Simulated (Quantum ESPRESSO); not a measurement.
# MgO (Periclase, Fm-3m): the Mg K absorption edge, part 2 of 3

Aim: the near-edge shape at the Mg K edge of MgO (Periclase, Fm-3m), and what the core hole does to it.

Quantum ESPRESSO 7.5; X-ray absorption near-edge structure, plane-wave PAW PBE, one-electron final states by a Lanczos continued fraction.

So far. Step 2 (Ground state of the crystal): The mesh shows a gap of 4.68 eV, so the hole is first treated in a charged cell, without the excited electron. Step 3 (Spectrum without a core hole, Mg atom 1): Main maxima below 24 eV (height): 4.7 eV (0.66), 9.2 eV (0.98), 12.2 eV (3.66), 18.6 eV (0.97), 20.6 eV (1.60) and 21.8 eV (1.28). A K edge sees empty p states on the absorber.

The database entry behind the starting cell differs from later determinations by our own check (about 0.1 % long), so it need not match the best structure at ambient conditions.

### 6. The atom with a core hole

Level of this step: all-electron atom with a core hole and its PAW potential, PBE, scalar-relativistic (Quantum ESPRESSO).

The frozen core must hold the hole, so the absorber gets a data set of its own.

File Mg.pbe-nx-kjpaw-1sch.ld1.in:

```
&input
   title='Mg', zed=12., rel=1, iswitch=3, dft='PBE',
   config='1s1 2s2 2p6 3s2 3p1 3d-1'
/
&inputp
   file_pseudopw='Mg.pbe-nx-kjpaw-1sch.UPF', author='',
   lpaw=.true.,
   pseudotype=3,
   lloc=-1,
   rcloc=2.0,
   which_augfun='PSQ',
   rmatch_augfun_nc=.true.,
   nlcc=.true.,
   new_core_ps=.true.,
   rcore=1.6,
   tm=.true.,
   zval=3,
   lgipaw_reconstruction=.true., use_paw_as_gipaw=.true.
/
6
3S  1  0  2.00  0.00  1.80  2.10  0.0
3S  1  0  0.00  4.00  1.80  2.10  0.0
3P  2  1  1.00  0.00  1.80  2.10  0.0
3P  2  1  0.00  3.00  1.80  2.10  0.0
3D  3  2  0.00  0.10  1.80  2.10  0.0
3D  3  2  0.00  1.00  1.80  2.10  0.0
```

Launch:

```console
> ld1.x < Mg.pbe-nx-kjpaw-1sch.ld1.in > Mg.pbe-nx-kjpaw-1sch.ld1.out
```

Output:

```text
     [... banner and references ...]
PAW data will be used for GIPAW calculation
     --------------------------- All-electron run ----------------------------

     Mg
     scalar relativistic calculation

     atomic number is 12.00
     dft =PBE   lsd =0 sic =0 latt =0  beta=0.20 tr2=1.0E-14
     Exchange-correlation= PBE
                           (   1   4   3   4   0   0   0)
     mesh =1129 r(mesh) = 100.99726 a.u. xmin = -7.00 dx = 0.01250
     1 Ry =  13.60569312 eV, c = 137.03599908

     n l     nl                  e(Ry)          e(Ha)          e(eV)
     1 0     1S 1( 1.00)      -101.2275       -50.6137     -1377.2702
     2 0     2S 1( 2.00)        -7.5066        -3.7533      -102.1320
     2 1     2P 1( 6.00)        -5.1860        -2.5930       -70.5598
[...]
final scf error:  2.3E-15 reached in  33 iterations

     Etot =    -303.798207 Ry,    -151.899104 Ha,   -4133.385177 eV

     Ekin =     303.859868 Ry,     151.929934 Ha,    4134.224116 eV
     Encl =    -743.926232 Ry,    -371.963116 Ha,  -10121.632019 eV
     Eh   =     162.911612 Ry,      81.455806 Ha,    2216.525401 eV
     Exc  =     -26.643455 Ry,     -13.321728 Ha,    -362.502675 eV

     normalization and overlap integrals

     s(1S/1S) =  1.000000  <r> =   0.1274  <r2> =    0.0218  r(max) =   0.0833
     s(1S/2S) = -0.000599
     s(1S/3S) = -0.000153
     s(2S/2S) =  1.000000  <r> =   0.6486  <r2> =    0.5042  r(max) =   0.5169
     s(2S/3S) = -0.000077
     s(2P/2P) =  1.000000  <r> =   0.6047  <r2> =    0.4640  r(max) =   0.4285
     s(2P/3P) = -0.000050
     s(3S/3S) =  1.000000  <r> =   2.6054  <r2> =    7.9198  r(max) =   2.1492
     s(3P/3P) =  1.000000  <r> =   3.4034  <r2> =   13.9541  r(max) =   2.6250

[...]
final scf error:  2.3E-15 reached in  33 iterations

     Etot =    -303.798207 Ry,    -151.899104 Ha,   -4133.385177 eV

     Ekin =     303.859868 Ry,     151.929934 Ha,    4134.224116 eV
     Encl =    -743.926232 Ry,    -371.963116 Ha,  -10121.632019 eV
     Eh   =     162.911612 Ry,      81.455806 Ha,    2216.525401 eV
     Exc  =     -26.643455 Ry,     -13.321728 Ha,    -362.502675 eV

     normalization and overlap integrals

     s(1S/1S) =  1.000000  <r> =   0.1274  <r2> =    0.0218  r(max) =   0.0833
     s(1S/2S) = -0.000599
     s(1S/3S) = -0.000153
     s(2S/2S) =  1.000000  <r> =   0.6486  <r2> =    0.5042  r(max) =   0.5169
     s(2S/3S) = -0.000077
     s(2P/2P) =  1.000000  <r> =   0.6047  <r2> =    0.4640  r(max) =   0.4285
     s(2P/3P) = -0.000050
     s(3S/3S) =  1.000000  <r> =   2.6054  <r2> =    7.9198  r(max) =   2.1492
     s(3P/3P) =  1.000000  <r> =   3.4034  <r2> =   13.9541  r(max) =   2.6250

     ------------------------ End of All-electron run ------------------------

     ---------------------- Testing the pseudopotential ----------------------

     Mg
     scalar relativistic calculation

     atomic number is 12.00   valence charge is  3.00
     dft = SLA  PW   PBX  PBC   lsd =0 sic =0 latt =0  beta=0.20 tr2=1.0E-14
     mesh =1129 r(mesh) = 100.99726 xmin = -7.00 dx = 0.01250

     n l     nl             e AE (Ry)        e PS (Ry)    De AE-PS (Ry)
     1 0     3S   1( 2.00)       -0.54886       -0.54886        0.00000
     2 1     3P   1( 1.00)       -0.20784       -0.20784        0.00000

     eps = 2.2E-16  iter =  3

     Etot =    -303.798207 Ry,    -151.899104 Ha,   -4133.385177 eV
     Etotps =   -28.971870 Ry,     -14.485935 Ha,    -394.182379 eV

     Ekin =       5.460011 Ry,       2.730006 Ha,      74.287236 eV
     Encl =     -10.645357 Ry,      -5.322678 Ha,    -144.837460 eV
     Ehrt =       2.856930 Ry,       1.428465 Ha,      38.870511 eV
     Ecxc =     -26.643454 Ry,     -13.321727 Ha,    -362.502665 eV
     (Ecc =      -1.956605 Ry,      -0.978302 Ha,     -26.620962 eV)

     ---------------------- End of pseudopotential test ----------------------
```

Elapsed: 0.69 s, on 1 MPI rank of Arm Neoverse V2, shared host; peak memory 0.12 GiB.

Removing the core electron and adding it to the valence shell costs the free atom 1316.5 eV.

### 7. Supercell with FCH, Mg atom 1

The holes are 6.0 Å apart. The excited electron is left out and a uniform background balances the charge.

File scf.in:

```
&control
   calculation='scf', prefix='x', pseudo_dir='../pp', outdir='tmp', tprnfor=.true.
/
&system
   ibrav=0, nat=16, ntyp=3, nbnd=36
   ecutwfc=47, ecutrho=360
   occupations='fixed'
   tot_charge=1
/
&electrons
   conv_thr=1.6e-07, electron_maxstep=120
   mixing_beta=0.5
/
ATOMIC_SPECIES
Mg0 1.0 Mg.pbe-nx-kjpaw-1sch.UPF
Mg 1.0 Mg.pbe-nx-kjpaw.UPF
O 1.0 O.pbe-n-kjpaw.UPF
CELL_PARAMETERS angstrom
  0.00000000 4.21700000 4.21700000
  4.21700000 0.00000000 4.21700000
  4.21700000 4.21700000 0.00000000
ATOMIC_POSITIONS crystal
Mg0  0.00000000 0.00000000 0.00000000
Mg   0.00000000 0.00000000 0.50000000
Mg   0.00000000 0.50000000 0.00000000
Mg   0.50000000 0.00000000 0.00000000
Mg   0.00000000 0.50000000 0.50000000
Mg   0.50000000 0.00000000 0.50000000
Mg   0.50000000 0.50000000 0.00000000
Mg   0.50000000 0.50000000 0.50000000
O    0.25000000 0.25000000 0.25000000
O    0.25000000 0.25000000 0.75000000
O    0.25000000 0.75000000 0.25000000
O    0.75000000 0.25000000 0.25000000
O    0.25000000 0.75000000 0.75000000
O    0.75000000 0.25000000 0.75000000
O    0.75000000 0.75000000 0.25000000
O    0.75000000 0.75000000 0.75000000
K_POINTS automatic
4 4 4 0 0 0
```

Launch:

```console
> OMP_NUM_THREADS=1 mpirun --oversubscribe --bind-to none -np 8 pw.x -nk 8 -in scf.in > scf.out
```

Output:

```text
     [... banner and references ...]
[banner, memory and clock lines left out]
using ibrav=0 with symmetry is DISCOURAGED, use correct ibrav instead

     G-vector sticks info

     bravais-lattice index     =            0
     lattice parameter (alat)  =      11.2698  a.u.
     unit-cell volume          =    1012.1326 (a.u.)^3
     number of atoms/cell      =           16
     number of atomic types    =            3
     number of electrons       =        64.00
     number of Kohn-Sham states=           36
     kinetic-energy cutoff     =      47.0000  Ry
     charge density cutoff     =     360.0000  Ry
     scf convergence threshold =      1.6E-07
     mixing beta               =       0.5000
     number of iterations used =            8  plain     mixing
     Exchange-correlation= SLA  PW   PBX  PBC
                           (   1   4   3   4   0   0   0)

     celldm(1)=  11.269833  celldm(2)=   0.000000  celldm(3)=   0.000000
     celldm(4)=   0.000000  celldm(5)=   0.000000  celldm(6)=   0.000000

     crystal axes: (cart. coord. in units of alat)
               a(1) = (   0.000000   0.707107   0.707107 )
               a(2) = (   0.707107   0.000000   0.707107 )
               a(3) = (   0.707107   0.707107   0.000000 )

     reciprocal axes: (cart. coord. in units 2 pi/alat)
               b(1) = ( -0.707107  0.707107  0.707107 )
               b(2) = (  0.707107 -0.707107  0.707107 )
               b(3) = (  0.707107  0.707107 -0.707107 )

     PseudoPot. #1 for Mg:     Pseudo is Projector augmented-wave + core cor, Zval =  3.0

     PseudoPot. #2 for Mg:     Pseudo is Projector augmented-wave + core cor, Zval =  2.0

     ../pp/O.pbe-n-kjpaw.UPF
[...]
Davidson diagonalization with overlap
     ethr =  1.32E-08,  avg # of iterations =  5.1

     total energy              =    -600.52869084 Ry
     estimated scf accuracy    <       0.00000018 Ry

     iteration # 28     ecut=    47.00 Ry     beta= 0.50
     Davidson diagonalization with overlap
     ethr =  2.84E-10,  avg # of iterations =  7.9

     End of self-consistent calculation

          k = 0.0000 0.0000 0.0000 (  5577 PWs)   bands (ev):

   -11.6176 -10.4544 -10.4544 -10.4544 -10.1694 -10.1694  -9.6894  -9.5882
     0.1939   1.2901   1.2901   1.2901   1.5000   1.5000   1.5000   4.3077
     4.3077   4.3077   4.3355   4.3355   4.3355   4.6601   4.6601   5.0088
     5.0088   5.0088   5.4114   5.4114   5.4114   5.8061   5.8061   5.8061
     9.9099  13.0818  13.0818  13.0818

     [... bands of 7 further k-points ...]

     highest occupied, lowest unoccupied level (ev):     5.8061    9.9099

!    total energy              =    -600.52869118 Ry
     total all-electron energy =     -4315.509600 Ry
     estimated scf accuracy    <       0.00000010 Ry

     The total energy is the sum of the following terms:
     one-electron contribution =     -72.74888651 Ry
     hartree contribution      =      81.82184522 Ry
     xc contribution           =     -93.88624433 Ry
     ewald contribution        =    -214.59387651 Ry
     one-center paw contrib.   =    -301.12152905 Ry

     convergence has been achieved in  28 iterations

     Forces acting on atoms (cartesian axes, Ry/au):

     atom    1 type  1   force =    -0.00000000   -0.00000000    0.00000000
     atom    2 type  2   force =    -0.00000000    0.00000000    0.00000000
     atom    3 type  2   force =     0.00000000   -0.00000000   -0.00000000
[...]
atom   15 type  3   force =    -0.00000000    0.00000000    0.06012278
     atom   16 type  3   force =    -0.00000000    0.00000000    0.00000000

     Total force =     0.147270     Total SCF correction =     0.000664

     XML data file, charge density, pseudopotentials, collected wavefunctions
```

The job ended after 35 s (8 MPI ranks; peak memory 0.19 GiB).

Energy with the hole: -58715.499 eV, cores included.

### 8. Spectrum with FCH, Mg atom 1

The Lanczos recursion gives the spectrum without computing empty bands; each polarisation needs a run of its own on the full k mesh. xe0 is set between filled and empty states, and states below it are cut. The file of filecore holds the core orbital, taken from the hole-free data set.

File xspectra.in:

```
&input_xspectra
   calculation='xanes_dipole', edge='K'
   prefix='x', outdir='tmp', xiabs=1, xe0=7.858
   xonly_plot=.false., x_save_file='xanes.sav'
   xniter=3000, xcheck_conv=20, xerror=0.005
   xcoordcrys=.false., xepsilon(1)=1, xepsilon(2)=0, xepsilon(3)=0
/
&plot
   xnepoint=413, xemin=-10, xemax=45, terminator=.true., cut_occ_states=.true.
   xgamma=0.4
/
&pseudos
   filecore='../Mg.wfc'
/
&cut_occ
   cut_desmooth=0.1, cut_stepl=0.05, cut_stepu=0.05, cut_ierror=1e-5
/
5 5 5 0 0 0
```

Launch:

```console
> OMP_NUM_THREADS=1 mpirun --oversubscribe --bind-to none -np 8 xspectra.x -nk 8 -in xspectra.in > xspectra.out
```

Output:

```text
     [... banner and references ...]
Reading input_file

     calculation: xanes_dipole

     xepsilon  [cartesian coordinates]:   1.000000   0.000000   0.000000

     xonly_plot: FALSE
        => complete calculation: Lanczos + spectrum plot

     filecore (core-wavefunction file): ../Mg.wfc

     main plot parameters:
        cut_occ_states: TRUE
        gamma_mode:  constant
        -> using xgamma [eV]:  0.40
        xemin [eV]: -10.00
        xemax [eV]:  45.00
        xnepoint:  413
        xe0 [eV]:   7.858000 (energy zero read in input file)

     WARNING: variable ef_r is obsolete

                      Reading SCF save directory: x.save

     tmp/x.save/

     Exchange-correlation= PBE
                           (   1   4   3   4   0   0   0)

     G-vector sticks info

                           Getting the Fermi energy

     From SCF save directory:
        ehomo [eV]:    5.8061 (highest occupied level)
        elumo [eV]:    9.9099 (lowest occupied level)
        ef    [eV]:    5.8061

     -> ef (in eV) will be written in x_save_file

                           Energy zero of the spectrum

     -> ef will NOT be used as energy zero of the spectrum
       (because xe0 read in input file)

     G-vector sticks info

     bravais-lattice index     =            0
     lattice parameter (alat)  =      11.2698  a.u.
     unit-cell volume          =    1012.1326 (a.u.)^3
     number of atoms/cell      =           16
     number of atomic types    =            3
     number of electrons       =        64.00
     number of Kohn-Sham states=           36
     kinetic-energy cutoff     =      47.0000  Ry
     charge density cutoff     =     360.0000  Ry
     Exchange-correlation= PBE
                           (   1   4   3   4   0   0   0)

     celldm(1)=  11.269833  celldm(2)=   0.000000  celldm(3)=   0.000000
     celldm(4)=   0.000000  celldm(5)=   0.000000  celldm(6)=   0.000000

     crystal axes: (cart. coord. in units of alat)
               a(1) = (   0.000000   0.707107   0.707107 )
               a(2) = (   0.707107   0.000000   0.707107 )
               a(3) = (   0.707107   0.707107   0.000000 )

     reciprocal axes: (cart. coord. in units 2 pi/alat)
               b(1) = ( -0.707107  0.707107  0.707107 )
               b(2) = (  0.707107 -0.707107  0.707107 )
               b(3) = (  0.707107  0.707107 -0.707107 )

     PseudoPot. #1 for Mg:     Pseudo is Projector augmented-wave + core cor, Zval =  3.0

     PseudoPot. #2 for Mg:     Pseudo is Projector augmented-wave + core cor, Zval =  2.0

     ../pp/O.pbe-n-kjpaw.UPF
     Pseudo is Projector augmented-wave + core cor, Zval =  6.0
     Shape of augmentation charge: PSQ
     Using radial grid of 1095 points,  4 beta functions with:
                l(1) =   0
                l(2) =   0
                l(3) =   1
                l(4) =   1
     Q(r) pseudized with 0 coefficients

     atomic species   valence    mass     pseudopotential
     Mg0               3.00     1.00000     Mg( 1.00)
     Mg                2.00     1.00000     Mg( 1.00)
     O                 6.00     1.00000     O ( 1.00)

     48 Sym. Ops., with inversion, found

   Cartesian axes

     site n.     atom                  positions (alat units)
         1        Mg0    tau(   1) = (   0.0000000   0.0000000   0.0000000  )
         2        Mg     tau(   2) = (   0.3535534   0.3535534   0.0000000  )
         3        Mg     tau(   3) = (   0.3535534   0.0000000   0.3535534  )
         4        Mg     tau(   4) = (   0.0000000   0.3535534   0.3535534  )
         5        Mg     tau(   5) = (   0.7071068   0.3535534   0.3535534  )
         6        Mg     tau(   6) = (   0.3535534   0.7071068   0.3535534  )
         7        Mg     tau(   7) = (   0.3535534   0.3535534   0.7071068  )
         8        Mg     tau(   8) = (   0.7071068   0.7071068   0.7071068  )
         9        O      tau(   9) = (   0.3535534   0.3535534   0.3535534  )
        10        O      tau(  10) = (   0.7071068   0.7071068   0.3535534  )
[...]
13        O      tau(  13) = (   1.0606602   0.7071068   0.7071068  )
        14        O      tau(  14) = (   0.7071068   1.0606602   0.7071068  )
        15        O      tau(  15) = (   0.7071068   0.7071068   1.0606602  )
        16        O      tau(  16) = (   1.0606602   1.0606602   1.0606602  )

     number of k points=   125

     Number of k-points >= 100: set verbosity='high' to print them.

     Dense  grid:   116749 G-vectors     FFT dimensions: (  72,  72,  72)

     Smooth grid:    44039 G-vectors     FFT dimensions: (  50,  50,  50)

     The potential is recalculated from file :
     tmp/x.save/charge-density

     Starting wfcs are   64 atomic wfcs
     Checking if some PAW data can be deallocated...

               Reading core wavefunction file for the absorbing atom

     ../Mg.wfc successfully read

                              Attributing the PAW radii
                     for the absorbing atom [units: Bohr radius]

        PAW proj 1: r_paw(l= 0)= 3.15  (1.5*r_cut)
        PAW proj 2: r_paw(l= 0)= 3.15  (1.5*r_cut)
        PAW proj 3: r_paw(l= 1)= 3.15  (1.5*r_cut)
        PAW proj 4: r_paw(l= 1)= 3.15  (1.5*r_cut)
        PAW proj 5: r_paw(l= 2)= 3.15  (1.5*r_cut)
        PAW proj 6: r_paw(l= 2)= 3.15  (1.5*r_cut)

        NB: The calculation will not necessary use all these r_paw values.
            - For a edge in the electric-dipole approximation,
              only the r_paw(l=1) values are used.
            - For a K edge in the electric-quadrupole approximation,
              only the r_paw(l=2) values are used.

            - For a L2 or L3 edge in the electric-quadrupole approximation,

              all projectors (s, p and d) are used.

                          Starting XANES calculation
                     in the electric dipole approximation

     Method of calculation based on the Lanczos recursion algorithm
        - STEP 1: Construction of a kpoint-dependent Lanczos basis,
          in which the Hamiltonian is tridiagonal (each 'iter'
          corresponds to the calculation of one more Lanczos vector)
        - STEP 2: Calculation of the cross-section as a continued fraction
          averaged over the k-points.

     ... Begin STEP 1 ...

        Radial transition matrix element(s) used in the calculation of the
        initial vector of the Lanczos basis (|tilde{phi}_abs> normalized)
        | For PAW proj. (l=1) #1: radial matrix element =   0.027604664
        | For PAW proj. (l=1) #2: radial matrix element =   0.044924235

NB: the    16 k-point are not all listed below because npool=  8
        |-------------------------------------------------------------
        ! k-point #     1:  ( 0.0000,  0.0000,  0.0000),  0.0160,   1
        |-------------------------------------------------------------
 okvan= T
        |   Norm of the initial Lanczos vector: 0.28679926E-01
        |   Estimated error at iter     20:   1.00622905
        |   Estimated error at iter     40:   0.50537602
        |   Estimated error at iter     60:   0.39153194
        |   Estimated error at iter     80:   0.38990095
        |   Estimated error at iter    100:   0.10227322
        !   => CONVERGED at iter    120 with error=  0.00471748
        |-------------------------------------------------------------
        ! k-point #     2:  ( 0.1414,  0.1414, -0.1414),  0.0160,   1
        |-------------------------------------------------------------
 okvan= T
        |   Norm of the initial Lanczos vector: 0.28679915E-01
[...]
!   => CONVERGED at iter    420 with error=  0.00270267
        |-------------------------------------------------------------
     [... 13 further k-points ...]
        ! k-point #    16:  ( 0.4243, -0.4243,  0.4243),  0.0160,   1
        |-------------------------------------------------------------
 okvan= T
        |   Norm of the initial Lanczos vector: 0.28679903E-01
[...]
|   Estimated error at iter    300:   0.01286013
        |   Estimated error at iter    320:   0.01368917
        |   Estimated error at iter    340:   0.00901966
        !   => CONVERGED at iter    360 with error=  0.00480471

     Results of STEP 1 successfully written in x_save_file
     x_save_file name:
     ->  xanes.sav
     x_save_file version:  2

     ... End STEP 1 ...

     ... Begin STEP 2 ...

     The spectrum is calculated using the following parameters:
        xe0 [eV]:    7.8580
        the occupied states are elimintate from the spectrum
        xemin [eV]: -10.00
        xemax [eV]:  45.00
        xnepoint:  413
        constant broadening parameter [eV]:    0.400
        Core level energy [eV]:  -1303.
         (from electron binding energy of neutral atoms in X-ray data booklet)

     Cross-section successfully written in xanes.dat

     ... End STEP 2 ...

                                END JOB XSpectra
```

Run time: 49 s. Hardware: 8 MPI ranks; peak memory 0.15 GiB.

The Mg K spectrum, Mg atom 1, full core hole (charged cell) (energy from the lowest empty level; intensity scaled to a mean of 1 over the first 20 eV; the points at xe0, where the cut of filled states can leave a spike, are interpolated):

| E (eV) | intensity |
| --- | --- |
| -2.0 | 0.03 |
| -1.4 | 0.04 |
| -0.8 | 0.04 |
| -0.2 | 0.05 |
| 0.4 | 0.07 |
| 1.0 | 0.10 |
| 1.6 | 0.15 |
| 2.2 | 0.24 |
| 2.8 | 0.55 |
| 3.4 | 1.05 |
| 4.0 | 1.33 |
| 4.6 | 1.61 |
| 5.2 | 1.36 |
| 5.8 | 1.32 |
| 6.4 | 0.99 |
| 7.0 | 0.82 |
| 7.6 | 1.11 |
| 8.2 | 1.90 |
| 8.8 | 1.90 |
| 9.4 | 1.68 |
| 10.0 | 2.03 |
| 10.6 | 2.18 |
| 11.2 | 2.36 |
| 11.8 | 2.02 |
| 12.4 | 1.19 |
| 13.0 | 0.76 |
| 13.6 | 0.63 |
| 14.2 | 0.68 |
| 14.8 | 0.53 |
| 15.4 | 0.60 |
| 16.0 | 0.46 |
| 16.6 | 0.48 |
| 17.2 | 0.49 |
| 17.8 | 0.48 |
| 18.4 | 0.58 |
| 19.0 | 0.66 |
| 19.6 | 0.76 |
| 20.2 | 0.81 |
| 20.8 | 0.67 |
| 21.4 | 0.87 |
| 22.0 | 0.79 |
| 22.6 | 0.78 |
| 23.2 | 0.86 |
| 23.8 | 0.92 |
| 24.4 | 0.88 |
| 25.0 | 0.80 |
| 25.6 | 0.56 |
| 26.2 | 0.38 |
| 26.8 | 0.40 |
| 27.4 | 0.42 |
| 28.0 | 0.42 |
| 28.6 | 0.42 |
| 29.2 | 0.38 |
| 29.8 | 0.43 |
| 30.4 | 0.33 |
| 31.0 | 0.32 |
| 31.6 | 0.36 |

Main maxima below 24 eV (height): 4.5 eV (1.66), 5.7 eV (1.35), 8.5 eV (2.19), 10.5 eV (2.18), 11.4 eV (2.42) and 20.0 eV (0.90). 

The hole costs E(hole) − E(ground) = 1305.79 eV, and the lowest empty level of the hole cell lies at 9.91 eV, which puts the zero at 1315.70 eV. One term is added: -12.99 eV, since the hole is spin-paired here and a spin-polarised one costs that much less in the free atom (computed apart). The photon energy is then 1302.71 eV. The tabulated edge of the element is 1303 eV. The functional and the charged cell's background leave an error of a few eV in such absolute values.

[end of part 2 of 3]

[Banner, clock and machine lines of the logs are left out without a mark of their own.]

[Logs are printed without paths, hosts, clocks, repeated set-up lines and the standing remarks that a program may print on its own settings, such as how far it seeks lower states.]

[Hosts, paths, dates, database ids (printed as entryN), source tags and the programs' standing remarks are cut or masked in the printed files.]

[Lists of maxima count a maximum above −3 eV only where it reaches 4 % of the highest in the window and stands out from its surroundings by 2 % of it (1.5 % where it reaches 55 %); shoulders and weaker maxima are passed over, and of the rest the first, up to two pre-edge ones and the few strongest are named.]
